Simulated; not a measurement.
## Computed properties of Al4Sb3N (ordering on zincblende)

All numbers come from a PAW code. No magnetic order. The prototype was imposed, so other structures may be more stable.

Al4Sb3N, ordered on the zincblende lattice (P-4m2) with 8 atoms a cell, relaxed with r2SCAN. It is tetragonal, P-4m2 (No. 115); conventional cell a = 4.055 Å, c = 11.185 Å, 22.99 Å³ an atom. N has 4 Al at 2.13 Å; Al has 2 N at 2.13 Å and 2 Sb at 2.62 Å; Sb has 4 Al at 2.60–2.62 Å; Al has 4 Sb at 2.60–2.61 Å; Sb has 4 Al at 2.61 Å.

```
N Al Sb
1.0
     4.05486    0.00000    0.00000
     0.00000    4.05486    0.00000
     0.00000    0.00000   11.18505
N Al Sb
1 4 3
Direct
  0.00000 0.00000 0.00000
  0.00000 0.50000 0.94078
  0.50000 0.00000 0.64683
  0.00000 0.50000 0.35317
  0.50000 0.00000 0.05922
  0.50000 0.50000 0.79213
  0.00000 0.00000 0.50000
  0.50000 0.50000 0.20787
```

Band edges at fixed r2SCAN geometry:

| level | k mesh | gap (eV) | kind | edges | least direct gap (eV) | rough cost |
| --- | --- | --- | --- | --- | --- | --- |
| PBE | 6×6×2 | none (overlap 0.12) | – | – | – | 60 core-seconds |
| PBE+SOC | 6×6×2 | none (overlap 0.23) | – | – | – | 3 core-minutes |
| r2SCAN | 6×6×2 | 0.17 | indirect | Γ → X | 0.45 | 40 core-seconds |
| HSE06 | 4×4×2 | 0.39 | indirect | Γ → X | 0.71 | 8 core-minutes |

All runs use a smearing of 0.02 eV.
Wave cutoffs: 420 eV, 500 eV (r2SCAN).
Costs come from shared machines and give only the order; PBE's includes the band path. The runs had 4 threads of AMD EPYC 7R43 64-Core Processor (Zen 3), on a shared host.

With HSE06 the valence top lies at Γ and the conduction bottom at X, 0.39 eV higher; the smallest vertical gap, at Γ, is 0.71 eV. With PBE+SOC the bands overlap by 0.23 eV (counted from 1, band 62 peaks at Γ and band 63 bottoms out at X): no gap.

The levels disagree on the kind of gap: indirect with r2SCAN, HSE06; no gap with PBE, PBE+SOC.

Only the levels marked +SOC include spin-orbit coupling.

Overlapping bands make a metal at that level, for which these meshes are coarse; small forces, stresses and energy differences are uncertain. A small overlap in a semilocal functional can be an artefact that a hybrid or GW lifts.

The meshes of the hybrids are coarse, so their gaps aren't converged to the digits shown.
